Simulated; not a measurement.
All numbers below come from DFT PBE, scalar-relativistic, plane waves, PAW. All cells share a 420 eV cutoff and Γ-centred k meshes spaced about 0.3 Å⁻¹ or finer (0.25 for metals, 2π included). No spin polarisation in the final relaxations.

All energies are static (0 K, no zero-point motion). All come from trial cells, and lower structures may exist.

Question: Which of these relaxed structures of PC5 is the lowest in energy?
1.

```
P C
1.0
     4.52543    0.00000    0.00000
    -2.26271    3.91914    0.00000
     0.00000    0.00000    7.90830
P C
2 10
Direct
  0.00000 0.00000 0.35047
  0.00000 0.00000 0.64953
  0.66667 0.33333 0.27720
  0.63246 0.63246 0.28234
  0.33333 0.66667 0.27720
  0.00000 0.36754 0.28234
  0.36754 0.00000 0.28234
  0.33333 0.66667 0.72280
  0.00000 0.63246 0.71766
  0.66667 0.33333 0.72280
  0.63246 0.00000 0.71766
  0.36754 0.36754 0.71766
```

2.

```
P C
1.0
     1.32282    0.76373   18.00110
    -1.32282    0.76373   18.00110
     0.00000   -1.52746   18.00110
P C
2 10
Direct
  0.89302 0.89302 0.89302
  0.10698 0.10698 0.10698
  0.27155 0.27155 0.27155
  0.24330 0.24330 0.24330
  0.72845 0.72845 0.72845
  0.75670 0.75670 0.75670
  0.64291 0.64291 0.64291
  0.61439 0.61439 0.61439
  0.35709 0.35709 0.35709
  0.38561 0.38561 0.38561
  0.01427 0.01427 0.01427
  0.98573 0.98573 0.98573
```

3.

```
P C
1.0
     4.53045    0.00000    0.00000
    -2.26522    3.92348    0.00000
     0.00000    0.00000    4.44288
P C
1 5
Direct
  0.00000 0.00000 0.13928
  0.66667 0.33333 0.00843
  0.00000 0.36808 0.01795
  0.33333 0.66667 0.00843
  0.63192 0.63192 0.01795
  0.36808 0.00000 0.01795
```

Answer: 1. It has space group P-31m (No. 162); the next, 2, with space group R-3m (No. 166), lies 35 meV/atom higher. Counting C atoms around P (those within 1.25 times the shortest such distance or 1.15 times the sum of covalent radii, 1.27 where that leaves under three), the lowest and the next both have P 3. The lowest holds P–P pairs (shortest 2.36 Å) and C–C nets (shortest 1.44 Å); the next holds C–C nets (shortest 1.53 Å). Even the lowest lies +0.34 eV/atom against the elements.

No dispersion correction is applied, so the spacing and binding between layers, chains or molecules are poorly described (P-31m, R-3m, P31m), and this can change margins and order among such cells. In P31m an odd number of electrons in the primitive cell allows no gap without spin; a larger cell or a magnetic state could open one. With atoms moved at random, P-31m came back. Without a clear test, and held by symmetry: R-3m and P31m. Some candidate types were left out of the draw beforehand, so a known form may be missing.

Time and hardware: 6 of the runs behind this (PBE cell relaxation; inputs of 6 to 12 atoms) took 18 s to 5.4 min of wall time each (median 2 min), on one thread of Arm Neoverse V1. Launch command: `dft run input.yaml --threads 1 --pin off --max-ram 2560MiB --backend cpu --events-out ev --progress --plain --runs-dir out`. The hosts were shared, so the times are rough. The program was a development build.
